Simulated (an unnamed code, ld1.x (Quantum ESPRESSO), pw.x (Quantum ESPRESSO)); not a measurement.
# pw.x on bcc Ga: one setting changed

Potential: ultrasoft, ld1.x (Quantum ESPRESSO) 7.5, PBE; core [Ar] 3d10, reference 4s2 4p1; waves: 4s (bound): rcut 1.40, rcutus 2.10 bohr; 4s channel at 2.5 Ry: rcut 1.40, rcutus 2.10 bohr; 4p (bound): rcut 2.40, rcutus 2.75 bohr; 4p channel at 0.2 Ry: rcut 2.40, rcutus 2.75 bohr; 4d channel at 0.15 Ry: rcut 1.60, rcutus 2.25 bohr; local part: all-electron potential smoothed inside 2.35 bohr (lloc = -1); core correction: none; augmentation: PSQ, inside the norm-conserving radii.

The reference run (k-mesh 14³, cutoffs 40/320 Ry, Fermi–Dirac 0.01 Ry, mixing_beta 0.4, conv_thr 1e-9, no spin) gives -0.91 GPa at 19.423 Å³/atom, where all-electron LAPW gives -0.57 GPa. This run, with its own iteration cap, changes smearing to box, a wrong or extreme entry chosen on purpose.

```
&control
  calculation='scf', prefix='x', pseudo_dir='./', outdir='./tmp', tstress=.true., disk_io='none'
/
&system
  ibrav=0, nat=1, ntyp=1, ecutwfc=40, ecutrho=320, nbnd=8,
  occupations='smearing', smearing='box', degauss=0.01
/
&electrons
  conv_thr=1e-09, mixing_beta=0.4, electron_maxstep=70
/
ATOMIC_SPECIES
Ga 1.0 Ga.UPF
CELL_PARAMETERS angstrom
  -1.69337095 1.69337095 1.69337095
  1.69337095 -1.69337095 1.69337095
  1.69337095 1.69337095 -1.69337095
ATOMIC_POSITIONS crystal
Ga 0.0000 0.0000 0.0000
K_POINTS automatic
14 14 14 0 0 0
```

```bash
pw.x < Ga.scf.in > Ga.scf.out
```

Question: How does the run end?

Answer: It stops with "set_occupations: smearing box unknown".

```
Error in routine  set_occupations (1):
      smearing box unknown
```

The run took about 0.5 s on one core of a shared server CPU.
